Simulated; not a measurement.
Hf₂CS₂ (MXene monolayer), relaxed with r2SCAN. In-plane lattice: a = 3.447 Å, b = 3.447 Å, γ = 120.0°; thickness between the outer nuclei 5.69 Å. C has 6 Hf at 2.39 Å; Hf has 3 C at 2.39 Å and 3 S at 2.51 Å; S has 3 Hf at 2.51 Å.

```xyz
5
Lattice="3.4470 0.0000 0.0000 -1.7235 2.9852 0.0000 0.0000 0.0000 35.3096" Properties=species:S:1:pos:R:3 pbc="T T F"
C     0.0000    0.0000   10.0000
Hf    0.0000    1.9901   11.3235
Hf    1.7235    0.9951    8.6765
S     1.7235    0.9951   12.8451
S     0.0000    1.9901    7.1549
```
Periodic in the plane only; c spans the vacuum.

3 runs of the program on this cell differ in the functional (and in the settings that go with it). Levels are in eV from each run's valence top; v1 is the last filled band, c1 the first empty one.

Run A, mean stress +0.3 N/m (compression positive):
```tsv
point	v5	v3	v1	c1	c2	c3
Γ	-1.84	-0.90	0.00	1.17	1.17	1.57
M	-3.05	-2.16	-1.11	-0.53	2.35	4.16
K	-2.88	-2.50	-2.48	2.45	2.45	2.58
```

Run B, mean stress 0.0 N/m (compression positive):
```tsv
point	v5	v3	v1	c1	c2	c3
Γ	-1.93	-0.91	0.00	1.41	1.41	1.85
M	-3.14	-2.26	-1.17	-0.34	2.67	4.49
K	-2.98	-2.61	-2.59	2.77	2.77	2.89
```

Run C, mean stress -6.7 N/m (compression positive):
```tsv
point	v5	v3	v1	c1	c2	c3
Γ	-1.87	-0.93	0.00	1.03	1.03	1.45
M	-3.07	-2.17	-1.11	-0.61	2.21	3.99
K	-2.89	-2.53	-2.49	2.33	2.33	2.45
```

**Question.** Match the runs to LDA, PBE, r2SCAN.

**Answer.** A is PBE, B is r2SCAN, C is LDA. In order of the gap: LDA none (overlap 0.61), PBE none (overlap 0.53), r2SCAN none (overlap 0.34) eV. The stress vanishes for r2SCAN, which relaxed the cell.

(Calculated; spin-unpolarised; the phase may be known or hypothetical.)

Spin-orbit coupling is left out, which matters wherever the heavy atoms make up the band edges.

Where bands overlap, v1 and c1 are numbered by the electron count and aren't everywhere filled or empty.

Where bands overlap the cell is a metal at that level, and these k meshes limit energies, forces and stress.

Wall-clock times with 5 atoms in the input: LDA single point, 6.7 s; PBE band structure, 8.7 s; r2SCAN single point, 17 s; PBE relaxation, 51 s; r2SCAN relaxation, 74 s. They ran on 4 threads of Intel Xeon at 2.8 GHz (Skylake/Cascade Lake). Launch command: `dft run input.yaml --threads 4 --pin off --max-ram 5529MiB --backend cpu --events-out ev --progress --plain --runs-dir out`. Each time covers all that its run computed. The hosts were shared, and the program was a development build.
